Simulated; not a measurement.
**EuN in the CsCl-type structure**

Computed with an electronic-structure code (plane waves, PAW, 420 eV cutoff): PBE, scalar-relativistic, collinear spin, 12×12×12 k-mesh, Gaussian smearing of 0.05 eV; PAW files: the program's generated set soft_2.

```cif
data_structure
_symmetry_space_group_name_H-M 'P 1'
_symmetry_Int_Tables_number 1
_cell_length_a 3.0731
_cell_length_b 3.0731
_cell_length_c 3.0731
_cell_angle_alpha 90.000
_cell_angle_beta 90.000
_cell_angle_gamma 90.000
_cell_volume 29.02
loop_
_atom_site_label
_atom_site_type_symbol
_atom_site_fract_x
_atom_site_fract_y
_atom_site_fract_z
_atom_site_occupancy
Eu1 Eu 0.00000 0.00000 0.00000 1
N1 N 0.50000 0.50000 0.50000 1
```

The start was a prototype's sites filled with these elements. The Crystallography Open Database lists the compound in space group Fm-3m (rock salt), so this is a trial structure.

The geometry is fixed. Moments are started on Eu in several ways. q is the propagation vector of an order in a doubled cell, in units of this cell's reciprocal vectors; doubled cells take an equivalent mesh or are counted from a ferromagnetic run in the same cell, unless said otherwise. Energies count from the first row, the state in which the cell was relaxed.

The starts:
- ferromagnetic
- no spin polarisation
- antiparallel, q = (0, 0, 1/2)
- antiparallel, q = (0, 1/2, 1/2)
- antiparallel, q = (1/2, 1/2, 1/2)

(1) Which start ends lowest?

Answer:

(1) Lowest: ferromagnetic.

```tsv
start	largest typed moment (μB)	ΔE (meV/atom)	gap on the mesh (eV)	P (GPa)	final spin moments (μB)
ferromagnetic	6.98	0.0	metal	0.0	Eu 6.36; N -0.54
no spin polarisation	0.00	3150.9	metal	-12.6	none
antiparallel, q = (0, 0, 1/2)	6.00*	43.6	metal	0.0	Eu 6.35, -6.35
antiparallel, q = (0, 1/2, 1/2)	6.00*	45.2	metal	-0.2	Eu 6.30, -6.30
antiparallel, q = (1/2, 1/2, 1/2)	6.00*	65.8	metal	0.4	Eu 6.31, -6.31
```

A star marks runs that didn't start from the typed moments alone: the program put its own moment for the open shell in their place.

The program noted a lower state or an instability beside: antiparallel, q = (0, 0, 1/2); antiparallel, q = (0, 1/2, 1/2); antiparallel, q = (1/2, 1/2, 1/2). The lower rows of the table may be what it saw.

The moments on the other atoms differ between rows, so the energies hold more than the order of the magnetic atoms.

Eu holds between six and seven f electrons here, with holes on the anions, a state that this level describes badly.

Only orders that fit these small cells were tried, so the real crystal's order may be another.

Without a U the 4f levels of Eu lie too near the Fermi level, so their share of the states there, and what hangs on it, is overstated. These numbers lack spin–orbit coupling. Site moments are of spin, integrated over atomic spheres. A displaced or strained copy of the relaxed cell lay 1.5 meV/atom lower, so the structure isn't a true minimum at this level, unless the mesh, which matters in a metal, makes it so. For an f⁶ shell, the formal count of Eu here, Hund's rules give L = S = 3 and J = 0, a non-magnetic ion. Spin-polarised DFT, with or without U, favours a large spin moment instead, a known failure, so moments and magnetic energies here aren't predictions.

The open shells may stand above their lowest state.

Cost: 10 of the runs behind this (inputs of 2 to 4 atoms) took 1.9 to 38 s of wall time each (median 18 s), on 2 threads of Arm Neoverse V1. Launch command: `dft run input.yaml --threads 2 --pin off --max-ram 2662MiB --backend cpu --events-out ev --progress --plain --runs-dir out`. The hosts were shared with other jobs. The program was a development build.
